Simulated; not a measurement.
# Charge transition levels of Sb started on a Sr site in cubic perovskite SrTiO3

Supercell of 40 atoms (a = 7.783 Å, b = 7.783 Å, c = 7.783 Å, α = 90.00°, β = 90.00°, γ = 90.00°), the single k point (¼, ¼, ¼) without its symmetry partners, the program with PAW and plane waves, without spin–orbit coupling. Each charge state was relaxed with PBEsol; other functionals are single points on PBEsol atoms; where several starts ran, each row takes the lowest. The valence top and gap of the host come from its small cell on a dense mesh, with the band extrema sought between the mesh points, lined up by the mean potential. Energies hold the monopole and alignment terms (assumed dielectric constant 300) and put the Fermi level at the host's valence top.

PBEsol (host gap 1.85 eV):

| charge | energy less that of q = +3 (eV) | moment (μB) | nearest atoms to the placed atom or the middle of the vacant sites (Å) |
| --- | --- | --- | --- |
| +3 | 0.000 | 0 (no spin) | O 2.07, O 2.07, O 2.07, O 2.07, O 2.07, O 2.08 |
| +2* | 0.395 | 1.0 | O 2.10, O 2.10, O 2.11, O 2.37, O 2.37, O 2.41 |
| +1 | 0.098 | 0 (no spin) | O 2.08, O 2.10, O 2.15, O 2.50, O 2.80, O 2.80 |
| 0* | 2.557 | 1.0 | O 2.07, O 2.09, O 2.09, O 2.73, O 2.82, O 2.86 |
| −1* | 5.211 | 2.0 | O 2.09, O 2.09, O 2.20, O 2.26, O 2.89, O 2.90 |

(1) Where do the PBEsol transition levels lie? A level (q/q′) is [E(q′) − E(q)]/(q − q′).

HSE06 (host gap 3.37 eV):

```tsv
charge	energy less that of q = +3 (eV)	moment (μB)	nearest atoms to the placed atom or the middle of the vacant sites (Å)
+3	0.000	0 (no spin)	O 2.07, O 2.07, O 2.07, O 2.07, O 2.07, O 2.08
+1	1.902	0 (no spin)	O 2.08, O 2.10, O 2.15, O 2.50, O 2.80, O 2.80
```

(2) Where do the HSE06 transition levels lie? A level (q/q′) is [E(q′) − E(q)]/(q − q′).

* the charge sits partly or wholly in a band of the host, so this cell can't place a level with this state, and a match or miss with it says little.

A level within a few tenths of an eV of an edge may be shallow, or near the edge only because that functional's gap is too small. A cell of this size at one k point can't place a shallow carrier.

Semilocal functionals tend to spread a hole or an electron that a hybrid traps, and a hybrid on PBEsol atoms lacks the distortion that traps it.

The alignment term reaches 0.70 eV here, and the levels are uncertain by a good part of that.

The ideal cubic host may itself distort around the defect, which enters these energies.

By PBEsol the host's top filled band at this k point lies 0.20 eV below the valence top and its lowest empty band 0.56 eV above the conduction edge. A charge in those bands shifts the levels by as much, and the point-charge term doesn't apply to it.

A level outside the gap means that one of its two charge states isn't stable for a Fermi level in the gap, in this cell.

Results:

(1) Among the charges computed, from the valence top: (+3/+1) at 0.05 eV; (+1/0) at 2.46 eV (with a starred state), above the gap; (0/−1) at 2.65 eV (with a starred state), above the gap.

(2) Among the charges computed, from the valence top: (+3/+1) at 0.95 eV, across charges that are missing here (it is a level only if those are never the lowest).

The change from +3 to +1 is best read as reduction of Sb(V) to Sb(III), with two electrons entering a state of Sb 5s and O 2p antibonding character. The distances fit this: six nearly equal short Sb–O contacts at +3 give way to three short bonds at +1, with the next oxygen at 2.50 Å only weakly bound. Such one-sided bonding is typical of a stereochemically active 5s lone pair.

In HSE06 the +3/+1 crossing lies low in the gap, so of these two states Sb(III) is favoured over most of the Fermi-level range. PBEsol puts the crossing too near the valence top to tell whether it is a gap level at all; the hybrid's higher value probably reflects in part a lowered O 2p band edge. Sb(III) replacing Sr(II) would formally be a single donor, but the results don't establish a donor level or a direct two-electron transition. Nor do they show that Sb prefers the Sr site to the Ti site, where the small Sb(V) ion would fit more naturally.

Wall times, where recorded: PBEsol single point (5 runs), 0.3 to 2.8 s each on 7 to 8 threads, plus one NVIDIA GB300 GPU for 3 of the runs; HSE06 single point (7 runs), 3.9 s to 6.1 min each on 7 to 8 threads, plus one NVIDIA GB300 GPU for 3 of the runs; PBEsol relaxation (5 runs, 40 atoms), 13 s to 2.5 min each on 7 to 8 threads, plus one NVIDIA GB200 GPU for one of the runs. They ran on 7 to 8 threads of Arm Neoverse V2 (where recorded), plus one NVIDIA GB200 or GB300 GPU for 7 of the runs. Launch command of the longest: `dft run in.yaml --threads 7 --pin off --max-ram 26600MiB --runs-dir r --events-out ev --progress --plain`. This isn't a like-for-like benchmark. Some machines were shared, so the times are rough. The program was a development build.
